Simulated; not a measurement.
Cs3Sb, BiF3 type, relaxed with r2SCAN in a plane-wave code. It is cubic, Fm-3m (No. 225); conventional cell a = 9.215 Å, 48.90 Å³ an atom. Cs is surrounded by 4 Cs at 3.99 Å and 4 Sb at 3.99 Å; Cs is surrounded by 8 Cs at 3.99 Å; Sb is surrounded by 8 Cs at 3.99 Å.

The axes x, y and z are those of this cell:
```
Cs Sb
1.0
     0.00000    4.60729    4.60729
     4.60729    0.00000    4.60729
     4.60729    4.60729    0.00000
Cs Sb
3 1
Direct
  0.25000 0.25000 0.25000
  0.75000 0.75000 0.75000
  0.50000 0.50000 0.50000
  0.00000 0.00000 0.00000
```

Unstrained: With PBE the valence top lies at X and the conduction bottom at Γ, 0.752 eV higher; the smallest vertical gap, at Γ, is 1.147 eV. The r2SCAN gap is indirect, 1.282 eV (X to Γ), below the direct gap of 1.512 eV at X. With HSE06 the valence top lies at X and the conduction bottom at Γ, 1.317 eV higher; the smallest vertical gap, at Γ, is 1.727 eV. Meshes: PBE 6×6×6, r2SCAN 6×6×6, HSE06 4×4×4. Strains are changes of length per length, and xy shears are angles. After each strain the atoms were relaxed again with r2SCAN within the symmetry that the strain leaves, so tilts or polar shifts that break it weren't tested; points keep the names that they have in the unstrained zone. The cell comes from a prototype generator: it can be a known phase or a hypothetical one. Spin polarisation is off.

Question: Estimate what xy shear, engineering strain (angle) +4.08 % does to the gap.

Answer: PBE: the gap goes from 0.752 to 0.742 eV (-0.010 eV). r2SCAN: the gap goes from 1.282 to 1.269 eV (-0.013 eV). The r2SCAN energy rises by 2.8 meV an atom.

Question: Estimate what uniaxial +2.72 % along z, other directions held does to the gap.

Answer: PBE: the gap goes from 0.752 to 0.642 eV (-0.110 eV). r2SCAN: the gap goes from 1.282 to 1.147 eV (-0.135 eV). HSE06: the gap goes from 1.317 to 1.190 eV (-0.127 eV). The r2SCAN energy rises by 1.3 meV an atom.

No spin-orbit coupling is included; it can move band edges with weight on the heavy atoms by tenths of an eV.

The meshes of the hybrids are coarse, so their gaps aren't converged to the digits shown.

Wall time of the runs with 4 atoms in the input: PBE single point (3 runs), 0.82 to 4.7 s each; r2SCAN single point (3 runs), 1.7 to 9.4 s each; HSE06 single point (2 runs), 47 s to 2 min each. They ran on 4 threads of AMD EPYC 9R45 (Zen 5), where recorded. Launch command of the longest: `dft run input.yaml --threads 4 --pin off --max-ram 3686MiB --backend cpu --events-out ev --progress --plain --runs-dir out`. Each time covers all that its run computed. Some hosts were shared, so the times are rough. The program was a development build.
